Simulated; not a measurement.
input.yaml

```yaml
crystal:
  lattice:
    - [4.4398105893, 0.0, 0.0]
    - [0.0, 4.4398105893, 0.0]
    - [0.0, 0.0, 4.4398105893]
  atoms:
    - { symbol: Ni, position: [0.0, 0.0, 0.0], spin: 0.8 }
    - { symbol: Ni, position: [0.5, 0.5, 0.5], spin: 0.8 }
    - { symbol: Ni, position: [0.25, 0.0, 0.5], spin: 0.8 }
    - { symbol: Ni, position: [0.75, 0.0, 0.5], spin: 0.8 }
    - { symbol: Ni, position: [0.5, 0.25, 0.0], spin: 0.8 }
    - { symbol: Ni, position: [0.5, 0.75, 0.0], spin: 0.8 }
    - { symbol: Ni, position: [0.0, 0.5, 0.25], spin: 0.8 }
    - { symbol: Ni, position: [0.0, 0.5, 0.75], spin: 0.8 }
hamiltonian:
  xc: rpbe
  pseudopotentials:
    kind: paw
    paw:
      Ni: "pseudopotentials/Ni.paw"
basis:
  ecutwfc: 420
  fft_grid_basis: typed
kpoints:
  mp_grid: { grid: [6, 6, 6], shift: [0, 0, 0] }
magnetization:
  spin_polarized: true
scf:
  occupations: { method: fermi_dirac, width: 0.05 }
relax:
  max_steps: 60
  f_tol: 0.01
  cell: {}
output:
  write_density: true
  write_potential: true
  elf: true
  volumetric_format: npy
```

Terminal output

```
Engine: dft, aarch64-unknown-linux-gnu
Pseudopotentials: kind: paw
Pseudopotential: Ni, paw, valence charge 18, recommended cutoff 420 eV (normal) 
Functional definition: RPBE
  parameter kappa = 0.804
  parameter beta = 0.06672455060314922
  exchange = rpbe_x(kappa = kappa, mu = beta*pi^2/3)
  correlation = pbe_c(beta = beta)
Crystal: 8 atoms, lattice volume = 87.517 Å³
Basis set: ecut = 420 eV, 1743 PW (Γ), exchange–correlation on 60×60×60 points (8 copies of the dense FFT grid, shifted against one another)
Bands: 91, of which v1, the nominal top of the filled ones, is band 72 counted from 1 (71 counted from 0)
Symmetry: 48 space group operations
Space group: Pm-3n (ITA 223), of the structure as read, at distance tolerance 4.4e-5 Å
Magnetic group: BNS 223.104 (UNI 1606), of the structure as read, at distance tolerance 4.4e-5 Å
k-points: 20 of 216
Non-local potential: Ni, projectors of the file, l = 0: 3, l = 1: 2, l = 2: 3, l = 3: 1
PAW form: soft (Blöchl's): semilocal exchange-correlation on the pseudo side does not see the compensation charge
PAW frozen core: Ni, regenerated for the run's functional, and the local potential with it (the file was generated under x = pbe(κ = 0.804, μ = 0.2195149727645171), c = pbe(β = 0.06672455060314922))
PAW one-centre angular grid: Ni, 590 points (default); XC on 64 Gauss nodes
Initial density: superposition of atomic densities (chi_scale 0.1, normalization cell)
Starting moments: Σ|m| = 6.4 μB on 8 of 8 sites
Initial wavefunctions: pseudopotential atomic-orbital guess
Functional: x = rpbe, c = pbe(β = 0.06672455060314922)
iter 1 solved again at ethr=1.80e-3 eV; its pass at ethr=3.10e-3 eV (dr2=2.59e0 eV) is discarded
SCF iter   1: F=—  HF=-46749.077247 eV  |F-HF|=—  |Δ(HF+E_count)|=         —  Δρ=5.53e-2 (↑1.57e-2 ↓5.53e-2)  dr2=2.60e0  dr2_m=3.71e-1  M=6.331 μB ∫|m|=6.667 μB  β_m=0.30  ethr=1.80e-3  ⟨swp⟩=1.6  Hψ=15581  notcnv=0
Mixer restart at iter 1: flushing history
spin=Collinear: Kerker preconditioning applied to the charge; magnetization (m = ρ↑ − ρ↓) channel mixes plain (no charge-response kernel on spin).
SCF iter   2: F=—  HF=-46749.727094 eV  |F-HF|=—  |Δ(HF+E_count)|=   6.50e-1  Δρ=2.25e-2 (↑2.25e-2 ↓1.48e-2)  dr2=1.59e-1  dr2_m=1.51e-1  M=6.128 μB ∫|m|=6.566 μB  β_m=0.31  ethr=1.80e-3  ⟨swp⟩=2.0  Hψ=5605  notcnv=0
SCF iter   3: F=—  HF=-46749.881929 eV  |F-HF|=—  |Δ(HF+E_count)|=         —  Δρ=5.45e-2 (↑1.40e-2 ↓5.45e-2)  dr2=1.23e0  dr2_m=8.39e-1  M=7.214 μB ∫|m|=7.725 μB  β_m=1.00  ethr=1.10e-4  ⟨swp⟩=2.2  Hψ=6061  notcnv=0  defer=295
...
  k-point 1 ↑: bands = ["-86.5343", "-86.5299", "-86.4801", "-86.4784", "-86.4760", "-86.4445", "-86.4420", "-86.4420", "-47.1560", "-47.1488", "-47.1257", "-46.8644", "-46.8610", "-46.8610", "-46.8563", "-46.8563", "-46.8558", "-46.8399", "-46.8318", "-46.8318", "-46.6822", "-46.6815", "-46.6815", "-46.6546", "-46.6539", "-46.6539", "-46.6535", "-46.6472", "-46.6472", "-46.6440", "-46.6432", "-46.6432", "8.6210", "12.2839", "12.6050", "12.8183", "13.4408", "13.4408", "13.5725", "13.7032", "13.8386", "13.8934", "13.8934", "13.9699", "14.0973", "14.0973", "14.1554", "14.4666", "14.5712", "14.6288", "14.6288", "14.6689", "14.6903", "14.7095", "15.1608", "15.1608", "15.2166", "15.5814", "15.7359", "15.7359", "15.7552", "15.9463", "15.9463", "15.9730", "16.2179", "16.2546", "16.2662", "16.4602", "16.4602", "16.4862", "16.5484", "16.5484", "16.6137", "17.1444", "18.2585", "18.2585", "19.5039", "19.6708", "21.1990", "23.4621", "23.5796", "23.5796", "24.1440", "26.2722", "26.2953", "26.4436", "26.4436", "28.5255", "28.5255", "28.7342", "28.8283"]
  k-point 2 ↑: bands = ["-86.5328", "-86.5303", "-86.4801", "-86.4792", "-86.4696", "-86.4513", "-86.4420", "-86.4420", "-47.1554", "-47.1497", "-47.0719", "-46.9171", "-46.8607", "-46.8607", "-46.8565", "-46.8565", "-46.8436", "-46.8370", "-46.8333", "-46.8333", "-46.6847", "-46.6833", "-46.6833", "-46.6680", "-46.6524", "-46.6511", "-46.6511", "-46.6465", "-46.6465", "-46.6462", "-46.6433", "-46.6433", "9.2594", "11.4209", "12.6413", "12.7911", "13.3994", "13.3994", "13.5114", "13.7115", "13.7281", "13.7281", "13.8499", "14.0379", "14.2266", "14.2266", "14.2948", "14.3213", "14.6802", "14.7092", "14.7328", "14.7489", "14.7489", "14.9304", "15.0849", "15.0849", "15.2815", "15.4596", "15.6568", "15.6568", "15.7410", "15.9765", "16.0996", "16.0996", "16.1101", "16.1460", "16.2112", "16.3785", "16.3785", "16.4464", "16.5608", "16.6195", "16.6959", "16.6959", "18.6246", "18.6246", "19.3839", "19.5395", "22.0210", "22.0210", "22.2113", "22.3350", "24.7173", "26.8479", "26.9506", "26.9506", "26.9861", "29.0153", "29.1467", "29.1467", "29.3464"]
  k-point 19 ↓: bands = ["-85.7323", "-85.7323", "-85.6857", "-85.6857", "-85.6857", "-85.6857", "-85.6857", "-85.6857", "-46.1601", "-46.1601", "-46.1601", "-46.1601", "-46.1601", "-46.1601", "-46.0540", "-46.0540", "-46.0540", "-46.0540", "-46.0540", "-46.0540", "-45.9765", "-45.9765", "-45.9419", "-45.9419", "-45.9419", "-45.9419", "-45.9419", "-45.9419", "-45.9377", "-45.9377", "-45.9377", "-45.9377", "12.8936", "12.8936", "12.8936", "12.8936", "12.8936", "12.8936", "12.9467", "12.9467", "14.4857", "14.4857", "14.4857", "14.4857", "15.0561", "15.0561", "15.0561", "15.0561", "15.0561", "15.0561", "15.0945", "15.0945", "15.0945", "15.0945", "15.0945", "15.0945", "16.3598", "16.3598", "16.3598", "16.3598", "16.3598", "16.3598", "16.9995", "16.9995", "16.9995", "16.9995", "16.9995", "16.9995", "17.0568", "17.0568", "17.0568", "17.0568", "17.8203", "17.8203", "17.8203", "17.8203", "17.8203", "17.8203", "17.9898", "17.9898", "30.9889", "30.9889", "30.9889", "30.9889", "30.9889", "30.9889", "31.0335", "31.0335", "31.0335", "31.0335", "31.2103"]
--- Relaxed structure (4 steps of the walk, 4 accepted, 1 SCFs on fresh bases) ---
  F+E_penalty+E_count = -46756.87829055 eV   max|allowed force component| = 7.188e-17 eV/Å   (the final SCF, on the basis selected at the relaxed cell)
  cell:  # Å, volume = 91.8233 Å³
    - [4.511465949391664, 2.482644068936671e-34, -1.6049416203226965e-35]
    - [2.482644068936671e-34, 4.511465949391664, 0.0]
    - [-4.012354050806742e-34, 0.0, 4.511465949391664]
  atoms:
    - { symbol: Ni, position: [-3.377660592330484e-35, -1.0421043131855758e-35, 1.0675214915559556e-35] }
    - { symbol: Ni, position: [0.49999999999999994, 0.49999999999999994, 0.49999999999999994] }
    - { symbol: Ni, position: [0.24999999999999997, 1.2397934782885302e-35, 0.49999999999999994] }
    - { symbol: Ni, position: [0.75, 5.374321159870325e-35, 0.49999999999999994] }
    - { symbol: Ni, position: [0.49999999999999994, 0.24999999999999997, 7.060327325105527e-36] }
    - { symbol: Ni, position: [0.49999999999999994, 0.75, 1.0675214915559556e-35] }
    - { symbol: Ni, position: [5.388441814520539e-35, 0.49999999999999994, 0.24999999999999997] }
    - { symbol: Ni, position: [5.388441814520541e-35, 0.49999999999999994, 0.75] }
```

Command:

```sh
dft run input.yaml --threads 4 --pin off --max-ram 8192MiB --backend cpu --events-out ev --progress --plain --runs-dir out
```

On 4 threads of Arm Neoverse V1 (shared host) this took about 51 s of wall time and 200 s of CPU time, with 0.66 GiB at the peak.
